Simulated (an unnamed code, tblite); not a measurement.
# TlF with GFN1-xTB from a Python script

These are simulated results from tblite 0.8.0, not measurements. The cell was built from a prototype and was relaxed with r2SCAN in plane waves (unnamed code). Not every such cell is a known phase. All runs are without spin polarisation.

The symmetry is P6_3/mmc (No. 194, hexagonal); conventional cell a = 3.775 Å, c = 6.964 Å, 21.49 Å³ an atom. Tl has 6 F at 2.79 Å; F has 6 Tl at 2.79 Å.

tblite solves periodic systems at the zone centre alone, so the script builds a cluster of 3×3×2 conventional cells (72 atoms), which folds in a coarse mesh of k points.

The script, run.py:

```python
import json
from ase import Atoms
from ase.build import make_supercell
from ase.units import Bohr, GPa, Hartree
from tblite.interface import Calculator

atoms = Atoms(['Tl', 'Tl', 'F', 'F'],
              cell=[[3.77536261, 0.0, 0.0], [-1.88768131, 3.26955993, 0.0], [0.0, 0.0, 6.96380233]],
              scaled_positions=[[0.0, 0.0, 0.0], [0.0, 0.0, 0.5], [0.333333333, 0.666666667, 0.25], [0.666666667, 0.333333333, 0.75]],
              pbc=True)
cluster = make_supercell(atoms, [[3, 0, 0], [0, 3, 0], [0, 0, 2]])
calc = Calculator('GFN1-xTB', cluster.numbers, cluster.positions / Bohr, lattice=cluster.cell[:] / Bohr, periodic=cluster.pbc)
calc.set('temperature', 0.02 / Hartree)
calc.set('max-iter', 150)
res = calc.singlepoint()
levels = res.get('orbital-energies') * Hartree
nv = round(res.get('orbital-occupations').sum() / 2)
cells = len(cluster) // len(atoms)
out = {'energy_per_cell': res.get('energy') * Hartree / cells, 'homo': levels[nv - 1], 'lumo': levels[nv],
       'stress': (-res.get('virial') * Hartree / cluster.get_volume() / GPa).tolist(), 'charges': res.get('charges')[:len(atoms)].tolist(), 'electrons': 2 * nv / cells}
json.dump(out, open('results.json', 'w'))
for key, value in out.items():
    print(key, value)
```

Command: `python run.py`.

Output:

```
------------------------------------------------------------
  cycle        total energy    energy error   density error
------------------------------------------------------------
      1     -221.6825049173  -2.2140298E+02   5.7700150E-01
      2     -178.8937659875   4.2788739E+01   9.1360264E-01
      3     -226.0077716733  -4.7114006E+01   3.6435945E-01
      4     -231.4432520676  -5.4354804E+00   5.6674250E-02
      5     -231.3496490784   9.3602989E-02   6.4630656E-02
      6     -231.3789397805  -2.9290702E-02   4.6760040E-02
      7     -231.4948257834  -1.1588600E-01   5.3298642E-03
      8     -231.4958612985  -1.0355151E-03   7.3771577E-04
      9     -231.4958891567  -2.7858227E-05   2.4816276E-05
     10     -231.4958891546   2.0799575E-09   1.9548018E-05
------------------------------------------------------------

energy_per_cell -349.962444602249
homo -14.47875134232412
lumo -12.45683842959605
stress [[-1.9075038650201879, -0.0004949940216145191, -3.928977283759814e-06], [-0.0004949940216145452, -1.9080754007415976, -3.859350114699693e-06], [-3.928977283785123e-06, -3.859350114712916e-06, -3.4715844774635287]]
charges [0.39203548459178683, 0.3920117675048579, -0.3920320346677504, -0.3920269507291987]
electrons 20.0
```

The cycle table is in hartree for the whole cluster, and the lines after it are in eV (the energy for one cell). The printed stress is in GPa and positive in compression, and the pressure is its mean diagonal.

GFN1-xTB gives a gap of 2.02 eV. On the same cell, plane-wave PBE (unnamed code, 12×12×4 k points and the special points) gives a gap of 2.11 eV and r2SCAN a gap of 2.50 eV; on shared hosts these took about 5.8 and 15 core-seconds on the 4-atom cell. Spin-orbit coupling, left out in all these runs, can cut or reorder the gap by tenths of an eV, up to about 1 eV with Pb or Bi. xTB was fitted to molecules, so gaps, charges and pressures of solids can be far off, and the gap also depends on the size of the cluster.

The same script was run on cells scaled at fixed shape and fractional coordinates:

```tsv
volume (Å³/atom)	energy (meV/atom)	pressure (GPa, positive in compression)	gap (eV)
18.91	25.4	6.54	2.25
20.20	-5.2	1.35	2.14
21.49	0.0	-2.43	2.02
22.78	31.1	-5.09	1.90
24.07	73.7	-4.92	1.78
```

The pressure crosses zero near 20.7 Å³/atom, but the curve is too rough for a fit.

xTB was fitted mostly to molecules, and a small cluster samples few k points, so gaps, pressures and kinks along a curve can be far from a solid's.

Spin-orbit coupling is left out; in compounds of Pb, Bi, Tl or Hg it can lower a gap by up to about 1 eV, split its edges or invert the bands.
